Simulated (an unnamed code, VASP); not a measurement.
# Cross-check of GaAs (GaAs(110)) between VASP and the unnamed code, part 2 of 3

One calculation is typed for both programs; each brings its own data sets and cutoff. How far apart do they land? The structure shown is the end of the VASP relaxation below.

VASP 6.6.1 and the unnamed code.

So far: Set-up; VASP: relaxation, PBE.

### 3. The unnamed code: single point, PBE

Level of this step: the unnamed code beside VASP: Kohn-Sham DFT, plane waves, PBE (unnamed code).

The unnamed code runs on its default PAW (the set named soft_2) files.

The same cell, functional, mesh and smearing now go to the unnamed code, which takes its cutoff from its data sets.

The input, input.yaml:

```yaml
crystal:
  lattice:
    - [3.99198412, 0.0, 0.0]
    - [0.0, 5.64551808, 0.0]
    - [0.0, 0.0, 32.48849695]
  atoms:
    - { symbol: Ga, position: [0.0, 0.05818816, 0.25982604] }
    - { symbol: Ga, position: [0.5, 0.48002318, 0.30573219] }
    - { symbol: Ga, position: [0.0, 0.98748571, 0.37398118] }
    - { symbol: Ga, position: [0.5, 0.48681493, 0.43589245] }
    - { symbol: Ga, position: [0.0, 0.98944503, 0.5] }
    - { symbol: Ga, position: [0.5, 0.48681493, 0.56410755] }
    - { symbol: Ga, position: [0.0, 0.98748571, 0.62601882] }
    - { symbol: Ga, position: [0.5, 0.48002318, 0.69426781] }
    - { symbol: Ga, position: [0.0, 0.05818816, 0.74017396] }
    - { symbol: As, position: [0.0, 0.73700098, 0.31052263] }
    - { symbol: As, position: [0.5, 0.27229521, 0.23734772] }
    - { symbol: As, position: [0.0, 0.74165276, 0.43699763] }
    - { symbol: As, position: [0.5, 0.24472739, 0.37167112] }
    - { symbol: As, position: [0.0, 0.74165276, 0.56300237] }
    - { symbol: As, position: [0.5, 0.24417831, 0.5] }
    - { symbol: As, position: [0.0, 0.73700098, 0.68947737] }
    - { symbol: As, position: [0.5, 0.24472739, 0.62832888] }
    - { symbol: As, position: [0.5, 0.27229521, 0.76265228] }
hamiltonian:
  xc: pbe
  pseudopotentials: { kind: paw }
kpoints:
  mp_grid: { grid: [6, 4, 1] }
scf:
  occupations: { method: gaussian, width: 0.03 }
  n_extra_bands: 8
efield:
  axis: 3
  dipole_correction: true
  ramp_width: 0.04
output:
  forces: true
  eigenvalues: true
```

Started as:

```bash
dft run input.yaml --threads 8 --pin off --max-ram 18432MiB --backend cpu --events-out ev --progress --plain --runs-dir out
```

Numbers of over 12 decimals in the logs are rounded to 6 here.

Output:

```text
scf.n_extra_bands = 8 over 126 filled bands (N_el = 252.0): the run solves 134 bands
Engine: dft, aarch64-unknown-linux-gnu
Pseudopotentials: kind: paw
Pseudopotential: Ga, paw, valence charge 13, recommended cutoff 420 eV (normal), Ga.paw
Pseudopotential: As, paw, valence charge 15, recommended cutoff 420 eV (normal), As.paw
Functional definition: PBE
  parameter kappa = 0.804
  parameter beta = 0.066725
  exchange = pbe_x(kappa = kappa, mu = beta*pi^2/3)
  correlation = pbe_c(beta = beta)
Crystal: 18 atoms, lattice volume = 732.187 Å³
Basis set: ecut = 420 eV, 14379 PW (Γ), exchange–correlation on 54×80×450 points (8 copies of the dense FFT grid, shifted against one another)
Bands: 134, of which v1, the nominal top of the filled ones, is band 126 counted from 1 (125 counted from 0)
Symmetry: 2 space group operations
k-points: 12 of 24 (time reversal used)
Non-local potential: Ga, projectors of the file, l = 0: 2, l = 1: 2, l = 2: 3, l = 3: 1
Non-local potential: As, projectors of the file, l = 0: 2, l = 1: 2, l = 2: 3, l = 3: 1
PAW form: soft (Blöchl's): semilocal exchange-correlation on the pseudo side does not see the compensation charge
PAW one-centre angular grid: Ga, 590 points (default); XC on 64 Gauss nodes
PAW one-centre angular grid: As, 590 points (default); XC on 64 Gauss nodes
Initial density: superposition of atomic densities (neutral atoms: chi_scale 0, normalization atom), corrected by the library's trained network
Initial wavefunctions: pseudopotential atomic-orbital guess
Functional: x = pbe(κ = 0.804, μ = 0.219515), c = pbe(β = 0.066725)
SCF iter   1: F=—  HF=-77757.013321 eV  |F-HF|=—  |Δ(HF+E_count)|=         —  Δρ=1.59e-3  dr2=6.81e-2  ethr=1.77e-3  p=0.000 e·Å  D=1.66e-13 V/Å  ΔV_dip=-0.00 eV  dr2_dipole=1.03e-7  V_vac-E_F(+/−)=4.30/4.30 eV  ⟨swp⟩=6.3  Hψ=6068  notcnv=0
efield: sawtooth ramp at fractional position 0.9800 (placed from the atoms, in the widest stretch of the axis that holds none; the zero of the levels goes with the place), width 0.0400; the density the first Hamiltonian is built on has a dipole p = 0.000 e·Å; the dipole correction subtracts the counter field D = 1.66e-13 V/Å, which shifts the + side's vacuum level by -0.00 eV against the − side's; the planar-averaged density in the ramp window peaks in size at 1.2e-5 e/Å³
preconditioner: auto → Resta (q_TF=auto, 2.284 Å⁻¹)  ε∞=2.9  [insulator: Δε(μ)=0.625 eV  Ē_g=12.536 eV  σ=0.030 eV  W_gap=1.00  n_scr=160 (ndim 8)  ℏωp=17.5 eV  f_vac=0.423  D(μ)=0.00/eV (n_scr^D=0)  ε∞_Penn≈2.9  vacuum switching on, ρ_ref=1.1e-2 e/Å³]
SCF iter   2: F=—  HF=-77757.000137 eV  |F-HF|=—  |Δ(HF+E_count)|=   1.32e-2  Δρ=9.05e-4  dr2=4.89e-2  ethr=2.70e-5  p=0.000 e·Å  D=4.10e-5 V/Å  ΔV_dip=-0.00 eV  dr2_dipole=6.04e-7  V_vac-E_F(+/−)=4.49/4.49 eV  ⟨swp⟩=2.6  Hψ=3056  notcnv=0  defer=24
SCF iter   3: F=—  HF=-77756.996072 eV  |F-HF|=—  |Δ(HF+E_count)|=   4.06e-3  Δρ=6.07e-4  dr2=5.46e-3  ethr=1.94e-5  p=-0.000 e·Å  D=-1.80e-5 V/Å  ΔV_dip=0.00 eV  dr2_dipole=1.34e-7  V_vac-E_F(+/−)=4.37/4.37 eV  ⟨swp⟩=2.1  Hψ=1862  notcnv=0  defer=24
SCF iter   4: F=—  HF=-77756.996890 eV  |F-HF|=—  |Δ(HF+E_count)|=   8.18e-4  Δρ=2.86e-4  dr2=9.15e-4  ethr=2.17e-6  p=0.000 e·Å  D=5.55e-5 V/Å  ΔV_dip=-0.00 eV  dr2_dipole=1.22e-6  V_vac-E_F(+/−)=4.38/4.38 eV  ⟨swp⟩=2.0  Hψ=2604  notcnv=0  defer=24
SCF iter   5: F=—  HF=-77756.996687 eV  |F-HF|=—  |Δ(HF+E_count)|=   2.03e-4  Δρ=1.18e-4  dr2=1.15e-4  ethr=3.63e-7  p=-0.000 e·Å  D=-3.93e-5 V/Å  ΔV_dip=0.00 eV  dr2_dipole=6.06e-7  V_vac-E_F(+/−)=4.37/4.37 eV  ⟨swp⟩=2.0  Hψ=2583  notcnv=0  defer=24
SCF iter   6: F=—  HF=-77756.996767 eV  |F-HF|=—  |Δ(HF+E_count)|=   7.91e-5  Δρ=5.20e-5  dr2=5.04e-5  ethr=4.56e-8  p=0.001 e·Å  D=3.00e-4 V/Å  ΔV_dip=-0.01 eV  dr2_dipole=3.51e-5  V_vac-E_F(+/−)=4.37/4.38 eV  ⟨swp⟩=2.0  Hψ=3096  notcnv=0  defer=24
SCF iter   7: F=—  HF=-77756.996696 eV  |F-HF|=—  |Δ(HF+E_count)|=   7.06e-5  Δρ=2.56e-5  dr2=2.84e-5  ethr=2.00e-8  p=-0.001 e·Å  D=-2.58e-4 V/Å  ΔV_dip=0.01 eV  dr2_dipole=2.58e-5  V_vac-E_F(+/−)=4.38/4.37 eV  ⟨swp⟩=2.0  Hψ=3120  notcnv=0  defer=24
SCF iter   8: F=—  HF=-77756.996693 eV  |F-HF|=—  |Δ(HF+E_count)|=   3.13e-6  Δρ=1.19e-5  dr2=2.69e-6  ethr=1.13e-8  p=0.000 e·Å  D=3.47e-5 V/Å  ΔV_dip=-0.00 eV  dr2_dipole=4.67e-7  V_vac-E_F(+/−)=4.37/4.37 eV  ⟨swp⟩=3.0  Hψ=3113  notcnv=0  defer=24
SCF iter   9: F=—  HF=-77756.996693 eV  |F-HF|=—  |Δ(HF+E_count)|=   6.83e-7  Δρ=5.58e-6  dr2=2.23e-7  ethr=1.07e-9  p=0.000 e·Å  D=3.78e-6 V/Å  ΔV_dip=-0.00 eV  dr2_dipole=5.34e-9  V_vac-E_F(+/−)=4.37/4.37 eV  ⟨swp⟩=2.0  Hψ=2423  notcnv=0  defer=24
SCF iter  10: F=-77756.996694 eV  HF=-77756.996694 eV  |F-HF|=2.67e-8  |Δ(HF+E_count)|=   4.04e-7  Δρ=2.04e-6  dr2=6.57e-8  ethr=3.97e-11  p=0.000 e·Å  D=1.09e-6 V/Å  ΔV_dip=-0.00 eV  dr2_dipole=3.90e-10  V_vac-E_F(+/−)=4.37/4.37 eV  ⟨swp⟩=9.2  Hψ=6832  notcnv=0
SCF 1 converged in 10 iterations: F = -77756.996694 eV  dr2 = 6.57e-8
  greatest PAW one-centre occupation: 0.999 electrons in one spin orbital (limit 2), on the As atom at site 10 (counted from 0), in its partial waves of l = 2
SCF converged after 10 iterations
Free energy (F): -77756.996694 eV
Harris-Foulkes:  -77756.996694 eV  (|F-HF|=2.67e-8)
Internal energy: -77756.996694 eV  (E = F + TS)
E sigma→0 (E₀):  -77756.996694 eV
Fermi energy:    2.830072 eV
Dipole field:    D = -0.000013 V/Å  (p = -0.000052 e·Å, saw-weighted, corrected)
Work function:   Φ+ = 4.3701 eV   Φ− = 4.3697 eV
Levels:          The Fermi level and band energies are counted from a zero that moves with the ramp; work functions are not
--- Per-component energies (eV) ---
  E_band       = -4235.688484
  E_kinetic    = 1962.824056
  E_local      = -293085.867858  (includes V_loc(G=0)·N_el)
  E_nonlocal   = -2214.994119
  E_hartree    = 145970.896591
  E_xc         = -1330.599984
  E_vxc        = -1229.203936  (∫ρ·V_xc dr)
  E_paw        = -34414.715016  (= ΣΔE_a)
  E_vpaw       = -1610.195166  (= ΣTr[D̂ρ^β])
  E_aug_tail   = -0.001009  (compensation charges beyond the density's cutoff)
  E_efield     = 0.000000  (sawtooth field / dipole correction)
  E_vefield    = 0.000000  (∫n·V_field dr)
  E_ewald      = 105355.460645
  E_smearing   = -0.000000  (= −TS)
  E_closure    = 0.000000  (closes the sum)
  Σ components = -77756.996694   (vs F -77756.996694, Δ=0.00e0)
--- Forces (eV/Å), atoms counted from 1 ---
  atom   1  Ga     0.00000000     0.01200399    -0.00454551
  atom   2  Ga    -0.00000000     0.01720085     0.02376297
  atom   3  Ga    -0.00000000     0.02704570    -0.01001320
  atom   4  Ga    -0.00000000     0.00933325    -0.00973207
  atom   5  Ga    -0.00000000     0.01077096    -0.00000254
  atom   6  Ga    -0.00000000     0.00933475     0.00972604
  atom   7  Ga    -0.00000000     0.02704739     0.01000590
  atom   8  Ga    -0.00000000     0.01720003    -0.02377028
  atom   9  Ga     0.00000000     0.01199887     0.00454398
  atom  10  As     0.00000000     0.02399178     0.00203632
  atom  11  As    -0.00000000    -0.02264487     0.09251641
  atom  12  As    -0.00000000    -0.01132344    -0.01895280
  atom  13  As    -0.00000000    -0.04009244     0.02290227
  atom  14  As    -0.00000000    -0.01132402     0.01895900
  atom  15  As    -0.00000000    -0.04177418     0.00000283
  atom  16  As     0.00000000     0.02399301    -0.00202576
  atom  17  As    -0.00000000    -0.04009288    -0.02289197
  atom  18  As    -0.00000000    -0.02264620    -0.09251256
  max |Σ_I F_I| component: 2.26e-5 eV/Å
--- Band table (eV; the first three rows and the last of 12) ---
  k-point 0: bands = [... 122 lower, 2.1400, 2.1621, 2.3810, 2.4965, 3.1640, 3.8630, 3.9431, 4.1427, ... 4 higher]
  k-point 1: bands = [... 122 lower, 1.8702, 1.8774, 1.9361, 1.9374, 3.7598, 3.8072, 3.9606, 4.2128, ... 4 higher]
  k-point 2: bands = [... 122 lower, 1.4567, 1.4667, 1.4831, 1.5192, 3.4505, 3.6406, 3.7076, 4.1115, ... 4 higher]
  k-point 11: bands = [... 122 lower, 1.1036, 1.1314, 1.4857, 1.5075, 3.1657, 3.7289, 3.7502, 4.7982, ... 4 higher]
```

The job ended after 46 s (8 threads of Arm Neoverse N1, shared host; peak memory 3.9 GiB; 5.9 min of CPU time).

### 4. Differences

Known differences besides the potentials themselves: the data sets hold 252 valence electrons in the unnamed code (default PAW (the set named soft_2) files) and 72 in VASP; the cutoff is 420 eV in the unnamed code and 320 eV in VASP (PREC = Normal, projectors in real space); VASP leaves aspherical gradient terms in its spheres out (LASPH is not set), the unnamed code keeps them. Total energies have different zeros and are not compared.

Compared:

```tsv
quantity	unnamed code	VASP	difference
gap on the k mesh (eV)	0.667	0.694	-0.027
```

At this near-relaxed geometry the largest component of a force difference is 81 meV/Å. A gap on the mesh is an upper bound, since the band edges may lie between its points.

### 5. What the set-up changes

Further runs change the set-up of one program: the unnamed code's method, potentials or start, or VASP's data sets, cutoff or form of LDA. The table gives the unnamed code less VASP for each quantity, since a change that brings one quantity closer may part another.

```tsv
run	r.m.s. force difference (meV/Å)	gap on the k mesh (eV)
as above	19	-0.027
norm-conserving potentials (cutoff 1143 eV)	17	-0.027
```

The further unnamed-code run took 3.5 min on 8 threads of Arm Neoverse N1, shared host.

### 6. The unnamed code: band structure, PBE

Levels along a path test the potential and the projectors away from the mesh points.

The input, input.yaml:

```yaml
crystal:
  lattice:
    - [3.9919841175, 0.0, 0.0]
    - [0.0, 5.6455180797, 0.0]
    - [0.0, 0.0, 32.488496954]
  atoms:
    - { symbol: Ga, position: [0.0, 0.0581881641, 0.2598260356] }
    - { symbol: Ga, position: [0.5, 0.4800231831, 0.3057321926] }
    - { symbol: Ga, position: [0.0, 0.9874857124, 0.373981179] }
    - { symbol: Ga, position: [0.5, 0.4868149302, 0.4358924548] }
    - { symbol: Ga, position: [0.0, 0.9894450343, 0.5] }
    - { symbol: Ga, position: [0.5, 0.4868149302, 0.5641075452] }
    - { symbol: Ga, position: [0.0, 0.9874857124, 0.626018821] }
    - { symbol: Ga, position: [0.5, 0.4800231831, 0.6942678074] }
    - { symbol: Ga, position: [0.0, 0.0581881641, 0.7401739644] }
    - { symbol: As, position: [0.0, 0.737000979, 0.3105226259] }
    - { symbol: As, position: [0.5, 0.2722952089, 0.2373477183] }
    - { symbol: As, position: [0.0, 0.7416527614, 0.4369976265] }
    - { symbol: As, position: [0.5, 0.2447273877, 0.3716711162] }
    - { symbol: As, position: [0.0, 0.7416527614, 0.5630023735] }
    - { symbol: As, position: [0.5, 0.2441783122, 0.5] }
    - { symbol: As, position: [0.0, 0.737000979, 0.6894773741] }
    - { symbol: As, position: [0.5, 0.2447273877, 0.6283288838] }
    - { symbol: As, position: [0.5, 0.2722952089, 0.7626522817] }
hamiltonian:
  xc: pbe
  pseudopotentials: { kind: paw }
kpoints:
  mp_grid: { grid: [6, 4, 1] }
  band_path:
    path:
      - [0.0, 0.0, 0.0]
      - [0.07692, 0.0, 0.0]
      - [0.15385, 0.0, 0.0]
      - [0.26923, 0.0, 0.0]
      - [0.34615, 0.0, 0.0]
      - [0.42308, 0.0, 0.0]
      - [0.5, 0.0, 0.0]
      - [0.5, 0.07692, 0.0]
      - [0.5, 0.19231, 0.0]
      - [0.5, 0.26923, 0.0]
      - [0.5, 0.34615, 0.0]
      - [0.5, 0.46154, 0.0]
      - [0.5, 0.5, 0.0]
      - [0.42308, 0.5, 0.0]
      - [0.30769, 0.5, 0.0]
      - [0.23077, 0.5, 0.0]
      - [0.11538, 0.5, 0.0]
      - [0.03846, 0.5, 0.0]
      - [0.0, 0.5, 0.0]
      - [0.0, 0.38462, 0.0]
      - [0.0, 0.30769, 0.0]
      - [0.0, 0.23077, 0.0]
      - [0.0, 0.11538, 0.0]
      - [0.0, 0.03846, 0.0]
      - [0.03846, 0.03846, 0.0]
      - [0.11538, 0.11538, 0.0]
      - [0.19231, 0.19231, 0.0]
      - [0.30769, 0.30769, 0.0]
      - [0.38462, 0.38462, 0.0]
      - [0.5, 0.5, 0.0]
    npoints: 1
scf:
  occupations: { method: gaussian, width: 0.03 }
  n_extra_bands: 15
efield:
  axis: 3
  dipole_correction: true
  ramp_width: 0.04
output:
  forces: true
  eigenvalues: true
```

Output:

```text
[...]
Crystal: 18 atoms, lattice volume = 732.187 Å³
Basis set: ecut = 420 eV, 14379 PW (Γ), exchange–correlation on 54×80×450 points (8 copies of the dense FFT grid, shifted against one another)
Bands: 141, of which v1, the nominal top of the filled ones, is band 126 counted from 1 (125 counted from 0)
Symmetry: 2 space group operations
[...]
k-point 0: bands = [... 122 lower, 2.1400, 2.1621, 2.3810, 2.4965, 3.1640, 3.8630, 3.9431, 4.1428, ... 11 higher]
  k-point 1: bands = [... 122 lower, 1.8702, 1.8774, 1.9361, 1.9374, 3.7598, 3.8072, 3.9606, 4.2128, ... 11 higher]
  k-point 2: bands = [... 122 lower, 1.4567, 1.4667, 1.4831, 1.5192, 3.4505, 3.6406, 3.7076, 4.1115, ... 11 higher]
  k-point 11: bands = [... 122 lower, 1.1036, 1.1314, 1.4857, 1.5075, 3.1657, 3.7289, 3.7502, 4.7982, ... 11 higher]
[key lines of the parts left out:]
SCF converged after 10 iterations
Free energy (F): -77756.996694 eV
Fermi energy:    2.830076 eV
Dipole field:    D = -0.000030 V/Å  (p = -0.000121 e·Å, saw-weighted, corrected)
Work function:   Φ+ = 4.3704 eV   Φ− = 4.3694 eV
```

Wall time 1.7 min (8 threads); peak memory 5.3 GiB.

(Part 2 of 3 ends here.)

[Lines on the potential files, build, host, timing and source positions are cut from VASP's logs without a mark.]

[Logs are printed without paths, hosts, clocks, repeated set-up lines and the standing remarks that a program may print on its own settings, such as how far it seeks lower states.]

[Hosts, paths, dates, database ids (printed as entryN), source tags and the programs' standing remarks are cut or masked in the printed files.]
